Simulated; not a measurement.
CdSe as a honeycomb monolayer at its r2SCAN geometry, run in a PAW code at 4 levels of theory. All values are calculated for a non-magnetic cell, which may be hypothetical.

The PBE+SOC input:
```yaml
crystal:
  lattice:
    - [4.4131072558, 0.0, 0.0]
    - [-2.2065536279, 3.8218629931, 0.0]
    - [0.0, 0.0, 24.6]
  atoms:
    - { symbol: Cd, position: [0.3333333333, 0.6666666667, 0.3310588285] }
    - { symbol: Se, position: [0.6666666667, 0.3333333333, 0.3356078382] }
  periodic: [true, true, false]
kpoints:
  mp_grid: { grid: [6, 6, 1] }
  band_path:
    path: [[0.0, 0.0, 0.0], [0.5, 0.0, 0.0], [0.3333333333, 0.3333333333, 0.0]]
    npoints: 1
hamiltonian:
  xc: pbe
scf:
  occupations: { method: fermi_dirac, width: 0.02 }
  n_extra_bands: 8
magnetization:
  noncollinear: true
  spin_orbit: true
output:
  forces: true
  stress: true
  eigenvalues: true
```

Main results, then, where recorded, the levels near the gap in eV from the Fermi energy (columns number the bands from 0), one row a point of the path (Γ, M, K):
```
Crystal: 2 atoms, lattice volume = 414.911 Å³
Symmetry: 6 space group operations + 6 with time reversal
Magnetic group: BNS 156.50 (UNI 1280)
```
```
Basis set: ecut = 420 eV, 8201 PW (Γ)
k-points: 7 of 36 (time reversal used)
SCF 1 converged in 9 iterations: F = -13727.120415 eV  dr2 = 1.19e-8
Free energy (F): -13727.120415 eV
Fermi energy:    -5.089368 eV
--- Forces (eV/Å), atoms counted from 1 ---
  atom   1  Cd      0.00000      0.00000    -0.03280
  atom   2  Se      0.00000      0.00000      0.03280
--- 2D stress c σ (N/m, compression-positive) ---
        0.516313       0.000000       0.000000
        0.000000       0.516313       0.000000
        0.000000       0.000000       0.000000
  P = ½ c Tr σ = 0.5163 N/m
```
```tsv
band_28	band_29	band_30	band_31	band_32	band_33	band_34	band_35	band_36	band_37	band_38	band_39	band_40	band_41
-7.624	-7.624	-1.754	-1.754	-0.744	-0.744	-0.535	-0.535	0.535	0.535	4.388	4.388	4.714	4.714
-7.570	-7.570	-4.288	-4.288	-1.913	-1.913	-0.780	-0.780	2.711	2.711	3.688	3.688	6.427	6.427
-7.614	-7.333	-4.199	-4.088	-3.026	-2.940	-0.654	-0.634	3.685	3.705	4.616	4.777	6.297	6.304
```

With PBE+SOC the gap is 1.07 eV and direct, at Γ.

Q: In the first input these blocks are replaced (the band path and keys that only write files left aside):
```yaml
hamiltonian:
  xc: r2scan
scf:
  occupations: { method: fixed }
  n_extra_bands: 4
```
(magnetization left out)
What comes out?

A:
```
Basis set: ecut = 500 eV, 10349 PW (Γ)
k-points: 7 of 36 (time reversal used)
SCF 1 converged in 7 iterations: F = -13747.166526 eV  dr2 = 1.49e-8
Free energy (F): -13747.166526 eV
Fermi energy:    -5.922418 eV
--- Forces (eV/Å), atoms counted from 1 ---
  atom   1  Cd      0.00000      0.00000      0.00195
  atom   2  Se      0.00000      0.00000    -0.00189
--- 2D stress c σ (N/m, compression-positive) ---
       -0.037661       0.000000       0.000000
        0.000000      -0.037661       0.000000
        0.000000       0.000000       0.000000
  P = ½ c Tr σ = -0.0377 N/m
```
```tsv
band_14	band_15	band_16	band_17	band_18	band_19	band_20
-7.486	-1.151	0.000	0.000	1.659	5.517	5.894
-7.328	-3.666	-1.290	-0.196	3.778	4.770	7.591
-7.200	-3.503	-2.389	-0.058	4.801	5.813	7.351
```
r2SCAN gives a direct gap of 1.66 eV at Γ. The mean stress is close to zero (-0.04 N/m).

Q: In the first input these blocks are replaced (the band path and keys that only write files left aside):
```yaml
hamiltonian:
  xc: hse06
scf:
  occupations: { method: fixed }
  n_extra_bands: 4
```
(magnetization left out)
What comes out?

A:
```
Basis set: ecut = 420 eV, 8201 PW (Γ)
k-points: 7 of 36 (time reversal used)
SCF 1 stopped early in 3 iterations: F = -13724.265300 eV  dr2 = 1.17e-4
Exchange kernel: α = 0.2500, screened, ω = 0.2079 Å⁻¹, Wigner–Seitz truncation, v(0) = 1046.8650 eV·Å³, q-mesh 6×6×1
SCF 2 stopped early in 8 iterations: F = -13729.586247 eV  dr2 = 1.02e-6
hybrid outer 1: dexx = +1.017e-2 eV, tail = 6.34e-5 eV
SCF 3 converged in 6 iterations: F = -13729.586487 eV  dr2 = 2.56e-10
hybrid outer 2: dexx = +4.768e-7 eV, tail = 2.83e-8 eV, Δε = 2.78e-3 eV, ΔF = 7.17e-3 eV/Å
SCF 4 converged in 2 iterations: F = -13729.586487 eV  dr2 = 9.69e-11
hybrid outer 3: dexx = +4.346e-10 eV, tail = 2.49e-10 eV, Δε = 1.65e-4 eV, ΔF = 6.28e-4 eV/Å
Free energy (F): -13729.586487 eV
Fermi energy:    -6.212268 eV
--- Forces (eV/Å), atoms counted from 1 ---
  atom   1  Cd      0.00000      0.00000      0.00877
  atom   2  Se      0.00000      0.00000    -0.00866
--- 2D stress c σ (N/m, compression-positive) ---
        0.035705       0.000000       0.000000
        0.000000       0.035705       0.000000
        0.000000       0.000000       0.000000
  P = ½ c Tr σ = 0.0357 N/m
```
```tsv
band_14	band_15	band_16	band_17	band_18	band_19	band_20
-8.435	-1.268	0.000	0.000	2.144	5.655	6.009
-8.262	-3.873	-1.332	-0.272	4.323	5.179	7.851
-8.137	-3.698	-2.476	-0.128	5.246	6.485	7.670
```
With HSE06 the gap is 2.14 eV and direct, at Γ. The mean stress, 0.0 N/m, is small, and the program warns that its thresholds are loose for a hybrid's stress.

Q: Another run on the same cell gave
```
Basis set: ecut = 420 eV, 8201 PW (Γ)
k-points: 7 of 36 (time reversal used)
SCF 1 stopped early in 6 iterations: F = -13727.119778 eV  dr2 = 1.43e-5
SCF 2 stopped early in 7 iterations: F = -13727.899947 eV  dr2 = 3.32e-6
hybrid outer 1: dexx = +1.017e-2 eV, tail = 6.43e-5 eV
SCF 3 converged in 3 iterations: F = -13727.900189 eV  dr2 = 7.61e-8
hybrid outer 2: dexx = +4.446e-7 eV, tail = 2.04e-7 eV, Δε = 2.78e-3 eV
Free energy (F): -13727.900189 eV
Fermi energy:    -6.087887 eV
```
```tsv
band_28	band_29	band_30	band_31	band_32	band_33	band_34	band_35	band_36	band_37	band_38	band_39	band_40	band_41
-8.350	-8.350	-1.410	-1.410	-0.244	-0.244	0.000	0.000	2.019	2.019	5.532	5.532	5.884	5.884
-8.240	-8.240	-4.002	-4.002	-1.471	-1.471	-0.389	-0.389	4.196	4.196	5.050	5.050	7.726	7.726
-8.310	-7.988	-3.891	-3.759	-2.662	-2.562	-0.261	-0.240	5.105	5.120	6.277	6.442	7.543	7.549
```
Which level of theory gave it?

A: It is HSE06+SOC, judged by the exchange loop and the size of the gap (a near hybrid could fit too), with spin-orbit coupling since the bands come doubled, on 6×6×1; the blocks that differ from the first input, but for the band path:
```yaml
hamiltonian:
  xc: hse06
scf:
  occupations: { method: fixed }
  n_extra_bands: 8
output:
  eigenvalues: true
```
The HSE06+SOC gap is direct at Γ: 2.02 eV.

Totals of different functionals, or with and without spin-orbit coupling, can't be compared.

Only the levels marked +SOC include spin-orbit coupling.

The meshes of the hybrids are coarse, so their gaps aren't converged to the digits shown.

For some runs the program warns that the potential is rough where the density is thin, which bears on empty states near the vacuum.

Run times: 7 timed runs behind this (inputs of 2 atoms) needed 8.5 to 68 s of wall time each (median 19 s), on 2 threads of AMD EPYC 7R13 (Zen 3), plus one NVIDIA H100 GPU for 5 of the runs. Among them: PBE band structure, 8.5 s on 2 threads; r2SCAN single point, 13 s on 2 threads; PBE relaxation, 15 s on one NVIDIA H100 GPU, with 2 threads; r2SCAN relaxation, 20 s on one NVIDIA H100 GPU, with 2 threads; HSE06 single point, 52 s on one NVIDIA H100 GPU, with 2 threads. The times give a sense of scale, and aren't a controlled comparison. The hosts were shared, so the times are rough. The program was a development build.
